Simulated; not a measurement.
# Calculated Nb-93 nuclear quadrupole resonance for LiNbO3 under strain

Cell: a structure deposited in the COD, relaxed with PBE at fixed cell and then changed (z stretched by 1 %, ions relaxed).

```cif
data_structure
_symmetry_space_group_name_H-M 'P 1'
_symmetry_Int_Tables_number 1
_cell_length_a 5.5346
_cell_length_b 5.5346
_cell_length_c 5.5346
_cell_angle_alpha 55.456
_cell_angle_beta 55.456
_cell_angle_gamma 55.456
_cell_volume 107.23
loop_
_atom_site_label
_atom_site_type_symbol
_atom_site_fract_x
_atom_site_fract_y
_atom_site_fract_z
_atom_site_occupancy
Li1 Li 0.27742 0.27742 0.27742 1
Li2 Li 0.77742 0.77742 0.77742 1
Nb3 Nb 0.99562 0.99562 0.99562 1
Nb4 Nb 0.49562 0.49562 0.49562 1
O5 O 0.10332 0.35720 0.71574 1
O6 O 0.71574 0.10332 0.35720 1
O7 O 0.35720 0.71574 0.10332 1
O8 O 0.21574 0.85720 0.60332 1
O9 O 0.85720 0.60332 0.21574 1
O10 O 0.60332 0.21574 0.85720 1
```

Atoms are numbered from 1 in the order listed; like atoms form one site, named after its first atom.

The numbers come from a DFT calculation (PBE, plane waves and PAW, scalar-relativistic, 420 eV cutoff, Γ-centred 7×7×7 k-points, Fermi–Dirac smearing 0.02 eV).

Nb-93: I = 9/2, Q = -320.0 mb (year-2017 value). Static lattice, zero field.

(1) The simulated lines lie at 0.893, 1.79, 2.68, 3.57 MHz. What are |C_Q|, η and |V_zz| at Nb?

Results:

(1) For I = 9/2 and η = 0 the lines are |C_Q|/24 times 1, 2, 3 and 4; η shifts the lowest up most. Here |C_Q| = 21.4 MHz, η = 0.00 and |V_zz| = 2.77 × 10²¹ V/m². The calculation gives V_zz positive; the lines don't show the sign. The site has 6 O at 1.88–2.15 Å.

An axis of threefold or higher order runs through Nb, so V_zz lies along it and η is zero.

Without spin–orbit coupling (the program notes it for Nb) the gradients can shift by some per cent, and by up to a factor of two, as the program warns.

The relaxation (3 steps) took 21 s of wall time (72 s of CPU time) and 0.63 GiB at its peak, on 4 threads of Intel Xeon Platinum 8259CL CPU @ 2.50GHz (Skylake/Cascade Lake) (x86_64; 16 cores open to the job, memory cap 8.0 GiB, no GPU), a shared host with a load of 0.7 a core.
